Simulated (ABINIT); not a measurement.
# Pt2SeS (P6/mmm) in ABINIT: single point with PBE

Aim: the single point of Pt2SeS with PBE.

All numbers are computed with ABINIT 10.8.3 (patched build); they aren't measurements. Logs are shortened: lines on timing, memory, paths and dates and some standing lists are left out, and cuts for length are marked. The log counts tension as positive stress, the text compression.

## 1. The cell of the first run

It takes space group P6/mmm (No. 191, hexagonal). The conventional cell has a = 4.356 Å, b = 4.356 Å, c = 4.574 Å, α = 90.00°, β = 90.00°, γ = 120.00°. Around Pt (site symmetry -6m2) lie 3 Se at 2.52 Å and 3 Pt at 2.52 Å. Around Se (site symmetry 6/mmm) lie 2 S at 2.29 Å and 6 Pt at 2.52 Å. S (site symmetry 6/mmm) is surrounded by 2 Se at 2.29 Å.

The cell was built by a generator and needn't be a form met in nature.

## 2. Single point, PBE (cell squeezed)

run.abi reads:

```
# Pseudopotentials
pp_dirpath "./"
pseudos "Pt.upf, Se.upf, S.upf"

# Structure
acell 8.2321317828 8.2321317897 8.6437394437
rprim
     1.0000000000     0.0000000000     0.0000000000
    -0.4999999996     0.8660254040     0.0000000000
     0.0000000000     0.0000000000     1.0000000000
ntypat 3
znucl 78 34 16
natom 4
typat 1 1 2 3
xred
     0.3333333300     0.6666666700     0.0000000000
     0.6666666700     0.3333333300     0.0000000000
     0.0000000000     0.0000000000     0.0000000000
     0.0000000000     0.0000000000     0.5000000000
chkprim 0
chksymtnons 0
tolsym 1.0e-6

# Plane-wave basis
ecut 39.0

# k points
kptopt 1
ngkpt 5 5 4
nshiftk 1
shiftk 0.0 0.0 0.0

# Exchange and correlation
ixc 11

# Bands and occupations
nband 35
occopt 3
tsmear 0.05 eV

# SCF cycle
nstep 100
tolvrs 1.0e-10

# Output
iomode 3
prtwf 0
prteig 0
prtebands 0
enunit 1
prtden 1
prtvha 1
prtvclmb 1
prtpot 1
prtelf 1
```

Potentials or basis: PseudoDojo NC SR PBE v0.5 standard.

On the command line:

```bash
abinit run.abi > log 2>&1
```

run.abo:

```text
.Version 10.8.3 of ABINIT
 Symmetries : space group P6/m m m (#191); Bravais hP (primitive hexag.)
================================================================================
 Values of the parameters that define the memory need of the present run
     intxc =       0    ionmov =       0      iscf =       7    lmnmax =       8
     lnmax =       8     mgfft =      50  mpssoang =       4    mqgrid =    3001
     natom =       4  nloc_mem =       1    nspden =       1   nspinor =       1
    nsppol =       1      nsym =      24    n1xccc =    2501    ntypat =       3
    occopt =       3   xclevel =       2
       mpw =        5928          nfft =      115200          nkpt =          15
================================================================================
================================================================================

--------------------------------------------------------------------------------
------------- Echo of variables that govern the present computation ------------
--------------------------------------------------------------------------------
 -outvars: echo values of preprocessed input variables --------
            acell      8.2321317828E+00  8.2321317897E+00  8.6437394437E+00 Bohr
              amu      1.95080000E+02  7.89600000E+01  3.20660000E+01
          chkprim           0
      chksymtnons           0
             ecut      3.90000000E+01 Hartree
           enunit           1
              ixc          11
         kptrlatt        5    0    0      0    5    0      0    0    4
          kptrlen      3.45749578E+01
            natom           4
            nband          35
            ngfft          48      48      50
             nkpt          15
            nstep         100
             nsym          24
           ntypat           3
           occopt           3
        prtebands           0
           prteig           0
           prtelf           1
           prtpot           1
         prtvclmb           1
           prtvha           1
            prtwf           0
            rprim      1.0000000000E+00  0.0000000000E+00  0.0000000000E+00
                      -4.9999999960E-01  8.6602540400E-01  0.0000000000E+00
                       0.0000000000E+00  0.0000000000E+00  1.0000000000E+00
          spgroup         191
           tolsym      1.00000000E-06
           tolvrs      1.00000000E-10
           tsmear      1.83746611E-03 Hartree
            typat      1  1  2  3
           xangst     -5.5438650850E-11  2.5150858851E+00  0.0000000000E+00
                       2.1781282668E+00  1.2575429425E+00  0.0000000000E+00
                       0.0000000000E+00  0.0000000000E+00  0.0000000000E+00
                       0.0000000000E+00  0.0000000000E+00  2.2870349637E+00
            xcart     -1.0476386690E-10  4.7528235060E+00  0.0000000000E+00
                       4.1160658913E+00  2.3764117530E+00  0.0000000000E+00
                       0.0000000000E+00  0.0000000000E+00  0.0000000000E+00
[... 152 lines left out ...]

 cartesian coordinates (angstrom) at end:
    1     -0.00000000005544     2.51508588509758     0.00000000000000
    2      2.17812826679863     1.25754294254879     0.00000000000000
    3      0.00000000000000     0.00000000000000     0.00000000000000
    4      0.00000000000000     0.00000000000000     2.28703496374316

 cartesian forces (hartree/bohr) at end:
    1     -0.00000000000000    -0.00000000000000    -0.00000000000000
    2      0.00000000000000     0.00000000000000    -0.00000000000000
    3      0.00000000000000     0.00000000000000    -0.00000000000000
    4      0.00000000000000     0.00000000000000    -0.00000000000000
 frms,max,avg= 6.0430498E-28 1.5700304E-27   0.000E+00  0.000E+00  0.000E+00 h/b

 cartesian forces (eV/Angstrom) at end:
    1     -0.00000000000000    -0.00000000000000    -0.00000000000000
    2      0.00000000000000     0.00000000000000    -0.00000000000000
    3      0.00000000000000     0.00000000000000    -0.00000000000000
    4      0.00000000000000     0.00000000000000    -0.00000000000000
 frms,max,avg= 3.1074611E-26 8.0734209E-26   0.000E+00  0.000E+00  0.000E+00 e/A
 length scales=  8.232131782800  8.232131789700  8.643739443700 bohr
              =  4.356256533653  4.356256537304  4.574069927486 angstroms
 Fermi (or HOMO) energy (eV) =   8.67375   Average Vxc (eV)= -11.61957
 Eigenvalues (   eV  ) for nkpt=  15  k points:
 kpt#   1, nband= 35, wtk=  0.01000, kpt=  0.0000  0.0000  0.0000 (reduced coord)
 -89.32824  -89.26076  -44.03356  -44.03356  -43.55704  -43.55704  -43.03624  -42.92886
 -41.41081  -41.38389  -41.38389  -41.33577  -41.33577   -8.37539   -2.01417    0.73665
   1.00867    1.00867    4.96602    4.96602    5.36061    5.36061    5.64332    6.45789
   7.31097    7.31097    7.81545    7.81545    7.84660   12.42003   12.42003   13.06267
  13.06267   14.19952   16.26909
 prteigrs : prtvol=0 or 1, do not print more k-points.

--- !EnergyTerms
iteration_state     : {dtset: 1, }
comment             : Components of total free energy in Hartree
kinetic             :  1.57928786802027E+02
hartree             :  1.18288036050087E+02
xc                  : -7.50831519972009E+01
Ewald energy        : -2.21944206992894E+02
psp_core            :  1.04792076477896E+01
local_psp           : -3.47035390571589E+02
non_local_psp       : -3.58968203998970E+01
internal            : -3.93263539461678E+02
'-kT*entropy'       : -1.65627757975777E-03
total_energy        : -3.93265195739258E+02
total_energy_eV     : -1.07012911383623E+04
band_energy         : -4.27973329183397E+01
...

 Cartesian components of stress tensor (hartree/bohr^3)
  sigma(1 1)= -8.95457776E-04  sigma(3 2)=  0.00000000E+00
  sigma(2 2)= -8.95457818E-04  sigma(3 1)=  0.00000000E+00
  sigma(3 3)= -6.16735948E-04  sigma(2 1)=  4.35601486E-13

-Cartesian components of stress tensor (GPa)         [Pressure=  2.3612E+01 GPa]
- sigma(1 1)= -2.63452773E+01  sigma(3 2)=  0.00000000E+00
- sigma(2 2)= -2.63452786E+01  sigma(3 1)=  0.00000000E+00
- sigma(3 3)= -1.81449980E+01  sigma(2 1)=  1.28158382E-08

== END DATASET(S) ==============================================================
================================================================================

 -outvars: echo values of variables after computation  --------
            acell      8.2321317828E+00  8.2321317897E+00  8.6437394437E+00 Bohr
           etotal     -3.9326519574E+02
            fcart     -1.5700303897E-27 -9.0645746719E-28 -0.0000000000E+00
                       5.2334346324E-28  3.0215248906E-28 -0.0000000000E+00
                       5.2334346324E-28  3.0215248906E-28 -0.0000000000E+00
                       5.2334346324E-28  3.0215248906E-28 -0.0000000000E+00
            rprim      1.0000000000E+00  0.0000000000E+00  0.0000000000E+00
                      -4.9999999960E-01  8.6602540400E-01  0.0000000000E+00
                       0.0000000000E+00  0.0000000000E+00  1.0000000000E+00
           strten     -8.9545777553E-04 -8.9545781849E-04 -6.1673594761E-04
                       0.0000000000E+00  0.0000000000E+00  4.3560148633E-13
           xangst     -5.5438650850E-11  2.5150858851E+00  0.0000000000E+00
                       2.1781282668E+00  1.2575429425E+00  0.0000000000E+00
                       0.0000000000E+00  0.0000000000E+00  0.0000000000E+00
                       0.0000000000E+00  0.0000000000E+00  2.2870349637E+00
             xred      3.3333333333E-01  6.6666666667E-01  0.0000000000E+00
                       6.6666666667E-01  3.3333333333E-01  0.0000000000E+00
                       0.0000000000E+00  0.0000000000E+00  0.0000000000E+00
                       0.0000000000E+00  0.0000000000E+00  5.0000000000E-01
 Calculation completed.
```

Run time: 3.7 min. Hardware: 1 thread of Arm Neoverse V1, shared host; peak memory 0.13 GiB.

Results:

```
Free energy                                           : -10701.2911 eV
Pressure                                              : 23.6 GPa
Band gap on the k mesh                                : none (metal or under the smearing width)
Valence electrons inside the program's atomic spheres : Pt 14.63; Se 13.24; S 3.87
```

Stress tensor (GPa, compression positive):
```
26.35  0.00  0.00
 0.00 26.35  0.00
 0.00  0.00 18.14
```

The run has no spin-orbit coupling, so splittings on Pt are missing.
